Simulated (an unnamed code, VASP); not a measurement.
**MgSe in VASP and in the unnamed code**

Contents of INCAR:

```
PREC = Accurate
ENCUT = 600
EDIFF = 1E-6
ISMEAR = 0
SIGMA = 0.02
LREAL = False
LASPH = True
NELM = 100
ALGO = Fast
ISIF = 3
LWAVE = False
LCHARG = False
IBRION = 2
NSW = 100
EDIFFG = -0.002
```

Contents of KPOINTS:

```
regular mesh
0
Gamma
  8 8 8
```

The input POSCAR:

```
MgSe
1.0
    0.0000000000      2.9750000000      2.9750000000
    2.9750000000      0.0000000000      2.9750000000
    2.9750000000      2.9750000000      0.0000000000
Mg Se
1 1
Direct
    0.0000000000      0.0000000000      0.0000000000
    0.2500000000      0.2500000000      0.2500000000
```

Input for the unnamed code:

```yaml
crystal:
  lattice:
    - [0.0, 2.975, 2.975]
    - [2.975, 0.0, 2.975]
    - [2.975, 2.975, 0.0]
  atoms:
    - { symbol: Mg, position: [0.0, 0.0, 0.0] }
    - { symbol: Se, position: [0.25, 0.25, 0.25] }
basis:
  ecutwfc: 420
kpoints:
  mp_grid: { grid: [8, 8, 8] }
hamiltonian:
  xc: lda
  pseudopotentials: { kind: paw, paw: { folder: soft_1 } }
scf:
  occupations: { method: gaussian, width: 0.02 }
output:
  forces: true
  stress: true
  eigenvalues: true
  write_density: true
  write_potential: true
  elf: true
  volumetric_format: npy
relax:
  adjacent_minimum: "off"
  f_tol: 0.002
  max_steps: 80
  cell: { stress_tol: 0.02 }
```

The cell was built by a generator and needn't be a form met in nature.

Alike in both runs: task relaxation of cell and atoms; functional LDA; k mesh 8 × 8 × 8; occupations gaussian, width 0.02 eV; no spin polarisation.

|  | VASP | unnamed code |
| --- | --- | --- |
| version | VASP 6.6.1 | unnamed code |
| potentials or method | VASP PAW LDA potentials, release 64 (Mg, Se) | scalar-relativistic, plane waves, PAW |
| plane-wave cutoff (eV) | 600 | 420 |
| valence electrons in the cell | 8 | 26 |

```csv
,VASP,unnamed code,unnamed code less VASP
"gap on the k mesh at the Fermi level, each at its own relaxed structure (eV)",2.58,2.55,-0.030
relaxed volume (Å³/atom),25.23,25.30,+0.069
relaxed cell length with the largest relative difference (Å),4.148,4.152,+0.0038
energy change over the relaxation (meV/atom),-7,-6,+1.0
```

The two sets of potentials don't hold the same shells in valence. The unnamed code warned: «pseudo_functional_mismatch».

As with any semilocal functional, this LDA gap is likely too small.

Time and hardware:

- unnamed code: 4.4 s of wall time on 4 threads of an Intel Xeon Platinum 8259CL (Skylake/Cascade Lake), started by `dft run input.yaml --threads 4 --pin off --max-ram 10240MiB --backend cpu --events-out ev --progress --plain --runs-dir out`.

Each run was timed once on a host shared with other jobs, which can slow it. The unnamed code's time covers its whole relaxation, of 4 steps. The unnamed code was a development build. These times show the scale of the cost.
